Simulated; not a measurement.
The calculation used an electronic-structure code, DFT PBE, scalar-relativistic, plane waves, PAW. All cells share a 420 eV cutoff and Γ-centred k meshes spaced about 0.3 Å⁻¹ or finer (0.25 for metals, 2π included). No spin polarisation.

These are static total energies at zero pressure.

Compare these two cells of In₂Hg₂IBr₃, each relaxed at this level.

A. Space group P4/mmm (No. 123), tetragonal, a = 5.023 Å, c = 13.739 Å. In is surrounded by 1 Br at 2.84 Å, 4 Br at 3.56 Å and 1 I at 4.03 Å; Hg is surrounded by 1 Br at 2.56 Å, 1 Hg at 2.57 Å and 4 I at 3.78 Å; I is surrounded by 8 Hg at 3.78 Å and 2 In at 4.03 Å; Br on a site of symmetry 4mm has 1 Hg at 2.56 Å; Br on a site of symmetry 4/mmm has 2 In at 2.84 Å.

B. Space group Fmm2 (No. 42), orthorhombic, a = 6.983 Å, b = 15.255 Å, c = 12.080 Å. In has 2 Br at 2.89 Å and 2 In at 3.49 Å; Hg has 1 Hg at 2.67 Å, 1 Br at 2.81 Å, 1 I at 2.99 Å and 2 Br at 3.51 Å; I has 2 Hg at 2.99 Å; Br on a site of symmetry m has 2 In at 2.89 Å and 2 Hg at 3.51 Å; Br on a site of symmetry mm2 is surrounded by 2 Hg at 2.81 Å.

Question: Which would you expect to be lower, and how large is the difference?

Answer: A is lower, by 11 meV/atom. A has space group P4/mmm (No. 123), 43.3 Å³/atom and a gap of 0.95 eV on its mesh; B has space group Fmm2 (No. 42), 40.2 Å³/atom and a gap of 1.51 eV. Counting Br or I atoms around Hg and In (for each partner element, those within 1.25 times its shortest distance or 1.15 times the sum of covalent radii, where it is the nearest in units of that sum or under 1.3), A has In 1, Hg 1 and B has In 2, Hg 2. Both come from trial cells of a structure search, whose lowest cell (R-3m, 65.7 Å³/atom) lies 25 meV/atom below the lower of the two.

No dispersion correction is applied, so the spacing and binding between layers, chains or molecules are poorly described (P4/mmm, Fmm2), and this can change margins and order among such cells. Spin–orbit coupling, which can matter for Hg and I, is left out. Kohn–Sham gaps at this level usually fall short of measured ones. The missing spin–orbit coupling can work the other way here. With atoms moved at random, A went lower on a coarse mesh, which no converged run confirmed. Other cells relaxed within their symmetry can be saddle points. Some types were kept out of the candidates beforehand, so the set may lack a known form.

Timing: 3 of the runs behind this (PBE cell relaxation; inputs of 8 atoms) needed 72 to 96 s of wall time each, on one thread of Intel Xeon 6975P-C (Granite Rapids). Launch command: `dft run input.yaml --threads 1 --pin off --max-ram 2560MiB --backend cpu --events-out ev --progress --plain --runs-dir out`. The hosts were shared, so the times are rough. The program was a development build.
